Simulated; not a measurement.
Pressure against volume in Sn₂Ge

The cell was found from a proposed guess, not taken from experiment.

These are results of DFT PBE, scalar-relativistic, plane waves, PAW, not measurements. The final run on the 6-atom cell used 420 eV, a Γ-centred 12×12×4 mesh, 0.10 eV smearing and no spin polarisation.

```
CELL_PARAMETERS angstrom
4.49798 0.00000 0.00000
-2.24899 3.89536 0.00000
0.00000 0.00000 11.05828
ATOMIC_POSITIONS crystal
Sn 0.33333 0.66667 0.80890
Sn 0.66667 0.33333 0.19110
Sn 0.33333 0.66667 0.54893
Sn 0.66667 0.33333 0.45107
Ge 0.00000 0.00000 0.88670
Ge 0.00000 0.00000 0.11330
```

The cell was set to several volumes, with shape and atoms relaxed at each where symmetry leaves them free. Pressure is positive in compression, and energies count from the lowest row. No row has a gap on its mesh.

```
row  V (Å³/atom)  P (GPa)  ΔE (meV/atom)
  1       28.417     7.14           76.1
  2       29.386     4.86           40.1
  3       30.355        ?              ?
  4       31.324     1.34            3.9
  5       32.292     0.00            0.0
  6       33.261    -1.13            3.6
  7       34.230    -2.08           13.4
  8       35.522    -3.11           34.6
```

Question: Find B = −V·ΔP/ΔV from rows 4 and 6 and from rows 1 and 2, and from the two its slope B′ and its value B0 at zero pressure.

Answer: Rows 4 and 6 give −(31.324 + 33.261)/2 × (-1.13 − (1.34))/(33.261 − 31.324) = 41.2 GPa at a mean pressure of 0.11 GPa. Rows 1 and 2 give −(28.417 + 29.386)/2 × (4.86 − (7.14))/(29.386 − 28.417) = 68.0 GPa at a mean pressure of 6.00 GPa. So B′ = (68.0 − 41.2)/(6.00 − (0.11)) = 4.55 and B0 = 41.2 − 4.55 × (0.11) = 40.7 GPa. A third-order Birch–Murnaghan fit to all the energies gives B0 = 41.1 GPa and B′ = 4.8.

Question: Estimate the pressure and energy of row 3.

Answer: From row 5, V0 = 32.292 × (1 + (0.00)/40.7) = 32.292 Å³/atom. Murnaghan's form P = (B0/B′)·[(V0/V)^B′ − 1] gives (40.7/4.55) × [(32.292/30.355)^4.55 − 1] = 2.91 GPa; the computed pressure is 2.94 GPa, so the estimate is off by -0.03 GPa. The work of compression from row 4, with the mean of the two pressures, gives ΔE = 3.9 + (2.91 + 1.34)/2 × (31.324 − 30.355)/160.2 × 1000 = 16.8 meV/atom (1 eV/Å³ = 160.2 GPa); the computed value is 16.7 meV/atom.

The zero gap may come from the functional, which often closes small gaps. All volumes keep the k mesh of the relaxed cell. A later test with randomly moved atoms came back to the same energy, though modes that don't fit the test's cell weren't probed.

Wall time of the runs with 6 atoms in the input, where recorded: PBE cell relaxation (2 runs), 23 s to 3.6 min each; PBE fixed-volume relaxation (7 runs), 2 to 2.6 min each. They ran on one thread of Intel Xeon at 2.7 GHz. Launch command: `dft run input.yaml --threads 1 --pin off --max-ram 2560MiB --backend cpu --events-out ev --progress --plain --runs-dir out`. This isn't a like-for-like benchmark. The hosts were shared with other jobs. The program was a development build.
